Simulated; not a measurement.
**Rb2NaGaP2: reading a single point**

```yaml
crystal:
  lattice:
    - [-0.06583, -0.00581, 6.62034]
    - [6.77407, -0.03215, -0.06801]
    - [3.38473, 7.33132, -3.35075]
  atoms:
    - { symbol: Ga, position: [0.77265, 0.49676, 0.99711] }
    - { symbol: Ga, position: [0.28111, 0.51714, 0.02367] }
    - { symbol: Na, position: [0.24301, 0.96441, 0.96296] }
    - { symbol: Na, position: [0.71895, 0.97258, 0.99719] }
    - { symbol: P, position: [0.60115, 0.58740, 0.18318] }
    - { symbol: P, position: [0.43502, 0.40341, 0.80622] }
    - { symbol: P, position: [0.90931, 0.77729, 0.81969] }
    - { symbol: P, position: [0.05461, 0.19942, 0.19678] }
    - { symbol: Rb, position: [0.80588, 0.42392, 0.67859] }
    - { symbol: Rb, position: [0.15353, 0.57922, 0.33629] }
    - { symbol: Rb, position: [0.69342, 0.05586, 0.35827] }
    - { symbol: Rb, position: [0.31994, 0.96065, 0.64930] }
```

The numbers come from plane-wave PAW DFT: r2SCAN, no spin polarisation, 500 eV, 3×3×3 Γ-centred k points, gaussian occupations (width 0.0792 eV). Nothing was relaxed.

Problem. What is the character of the valence top and the conduction bottom?

Solution. Within 0.7 eV of the edges, the states project mainly on P p (89 %) below the gap and on P p (34 %), Ga s (26 %) and Rb s (15 %) above it.

Problem. Where is the largest force?

Solution. The largest is on Ga2: 2.85 eV/Å, components (-2.16, -1.48, -1.12). It makes 154° with the line to a nearest neighbour, P5 at 2.20 Å, pointing away from it.

Problem. Is it stable against the elements?

Solution. -0.43 eV an atom against the elements' usual phases (free molecules for gases, crystals otherwise, with no correction for O₂ or N₂), so it is bound against them; other compounds may still compete. Relaxing would lower it.

Problem. Metal or insulator? Give the gap.

Solution. The gap on the k mesh is 1.61 eV; the mesh may miss the band edges, so the true gap of this level can be smaller.

Origin: a known structure type with other elements, at an estimated volume, so it need not be a known compound. Caveats: an odd or shifted mesh can miss the band edges, so this level's true gap may be smaller; atoms or cell far from equilibrium.

The run behind this (12 atoms in its input) took 91 s of wall time on one thread (processor not recorded). The program was a development build.
